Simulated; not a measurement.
Method: DFT PBE, scalar-relativistic, plane waves, PAW. All cells share a 420 eV cutoff and Γ-centred k meshes spaced about 0.3 Å⁻¹ or finer (0.25 for metals, 2π included). No spin polarisation.

Structures of B3P2, relaxed with PBE:

#1.

```cif
data_structure
_symmetry_space_group_name_H-M 'I4_1/amd:1'
_symmetry_Int_Tables_number 141
_cell_length_a 3.1565
_cell_length_b 3.1565
_cell_length_c 21.8640
_cell_angle_alpha 90.000
_cell_angle_beta 90.000
_cell_angle_gamma 90.000
_cell_volume 217.84
loop_
_atom_site_label
_atom_site_type_symbol
_atom_site_symmetry_multiplicity
_atom_site_Wyckoff_symbol
_atom_site_fract_x
_atom_site_fract_y
_atom_site_fract_z
_atom_site_occupancy
B1 B 8 e 0.00000 0.00000 0.39394 1
B2 B 4 a 0.00000 0.00000 0.00000 1
P1 P 8 e 0.50000 0.50000 0.30305 1
```

#2.

```cif
data_structure
_symmetry_space_group_name_H-M 'R-3m:H'
_symmetry_Int_Tables_number 166
_cell_length_a 3.1466
_cell_length_b 3.1466
_cell_length_c 38.6976
_cell_angle_alpha 90.000
_cell_angle_beta 90.000
_cell_angle_gamma 120.000
_cell_volume 331.81
loop_
_atom_site_label
_atom_site_type_symbol
_atom_site_symmetry_multiplicity
_atom_site_Wyckoff_symbol
_atom_site_fract_x
_atom_site_fract_y
_atom_site_fract_z
_atom_site_occupancy
B1 B 6 c 0.00000 0.00000 0.82628 1
B2 B 6 c 0.66667 0.33333 0.75811 1
B3 B 6 c 0.00000 0.00000 0.97752 1
P1 P 6 c 0.00000 0.00000 0.77595 1
P2 P 6 c 0.66667 0.33333 0.95930 1
```

#3.

```cif
data_structure
_symmetry_space_group_name_H-M 'P-4m2'
_symmetry_Int_Tables_number 115
_cell_length_a 3.1853
_cell_length_b 3.1853
_cell_length_c 6.1197
_cell_angle_alpha 90.000
_cell_angle_beta 90.000
_cell_angle_gamma 90.000
_cell_volume 62.09
loop_
_atom_site_label
_atom_site_type_symbol
_atom_site_symmetry_multiplicity
_atom_site_Wyckoff_symbol
_atom_site_fract_x
_atom_site_fract_y
_atom_site_fract_z
_atom_site_occupancy
B1 B 2 f 0.50000 0.50000 0.63444 1
B2 B 1 a 0.00000 0.00000 0.00000 1
P1 P 2 g 0.50000 0.00000 0.80849 1
```

With PBE the energies per atom relative to #1 are: #2 +16 meV, #3 +169 meV.

Task: Does r2SCAN, as single points on these cells at 500 eV, keep the order?

Result: The order stays #1 < #2 < #3.

```tsv
cell	group	coarse PBE screen (meV/atom, to 10)	PBE, fine mesh (meV/atom)	r2SCAN at the PBE cell (meV/atom)	r2SCAN pressure (GPa)	gap PBE (eV)	gap r2SCAN (eV)
#1	I4_1/amd	0	0	0	-1.0	0.00	0.00
#2	R-3m	20	16	13	-1.0	0.00	0.00
#3	P-4m2	190	169	166	-1.2	0.00	0.00
```

Energies count from #1, gaps are read on the mesh, and pressure is positive in compression.

For metals, differences of a few meV/atom aren't resolved. In P-4m2 an odd number of electrons in the primitive cell allows no gap without spin; a larger cell or a magnetic state could open one. With atoms moved at random, #1 came back. #2 and #3 had no clear such test and can be saddle points.

Wall-clock times, where recorded: r2SCAN single point (3 runs, 5 to 10 atoms), 8 to 44 s each on one thread; PBE cell relaxation (3 runs, 5 to 10 atoms), 22 s to 2.2 min each on one thread; PBE phonon run, 13 min on 3 threads. They ran on Intel Xeon 6975P-C (Granite Rapids). Launch command of the longest: `dft run input.yaml --threads 3 --pin off --max-ram 7680MiB --backend cpu --events-out ev --progress --plain --runs-dir out`. Each time covers all that its run computed. The hosts were shared, and the program was a development build.
